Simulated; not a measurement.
LuBi in the zincblende structure, relaxed with r2SCAN in a plane-wave code. It is cubic, F-43m (No. 216); a = 6.925 Å in the conventional setting, 41.51 Å³ an atom. Lu is surrounded by 4 Bi at 3.00 Å; Bi is surrounded by 4 Lu at 3.00 Å.

The axes x, y and z are those of this cell:
```
CELL_PARAMETERS angstrom
0.00000 3.46236 3.46236
3.46236 0.00000 3.46236
3.46236 3.46236 0.00000
ATOMIC_POSITIONS crystal
Lu 0.00000 0.00000 0.00000
Bi 0.25000 0.25000 0.25000
```

Unstrained: r2SCAN gives a direct gap of 1.814 eV at X. HSE06 gives a direct gap of 2.138 eV at X. Meshes: r2SCAN 6×6×6, HSE06 4×4×4. Strains are changes of length per length. After each strain the atoms were relaxed again with r2SCAN within the symmetry that the strain leaves, so tilts or polar shifts that break it weren't tested; points keep the names that they have in the unstrained zone. Spin-unpolarised throughout. Whether this structure exists isn't addressed.

(1) Apply uniaxial -2.88 % along x, other directions held. How far does the gap move, against the unstrained cell?

(2) For epitaxial +2.39 % in the xy plane, how far does the free direction move, and what happens to the gap?

(3) Estimate what epitaxial +0.61 % in the plane normal to [111], free normal strain -0.86 % does to the gap.

(4) Order the strained cells by their HSE06 gap, smallest first.
A. epitaxial +2.39 % in the xy plane
B. epitaxial +0.61 % in the plane normal to [111]
C. uniaxial -2.88 % along x, other directions held

## Answers

(1) r2SCAN: the gap goes from 1.814 to 1.710 eV (-0.104 eV). HSE06: the gap goes from 2.138 to 2.028 eV (-0.110 eV). The r2SCAN energy rises by 4.5 meV an atom.

(2) The normal strain at zero normal stress is -4.47 %, 1.87 of the in-plane strain with the sign turned. r2SCAN: the gap goes from 1.814 to 1.647 eV (-0.167 eV). HSE06: the gap goes from 2.138 to 1.963 eV (-0.175 eV).

(3) r2SCAN: the gap goes from 1.814 to 1.783 eV (-0.031 eV). HSE06: the gap goes from 2.138 to 2.104 eV (-0.034 eV). The r2SCAN energy rises by 0.4 meV an atom.

(4) A (1.96 eV), C (2.03 eV), B (2.10 eV).

Spin-orbit coupling is left out; in compounds of Pb, Bi, Tl or Hg it can lower a gap by up to about 1 eV, split its edges or invert the bands.

The meshes of the hybrids are coarse, so their gaps aren't converged to the digits shown.

Wall times with 2 atoms in the input: r2SCAN single point (4 runs), 4.5 to 11 s each; HSE06 single point (4 runs), 29 s to 1.7 min each. They ran on 2 to 4 threads (processor not recorded). This isn't a like-for-like benchmark. The program was a development build.
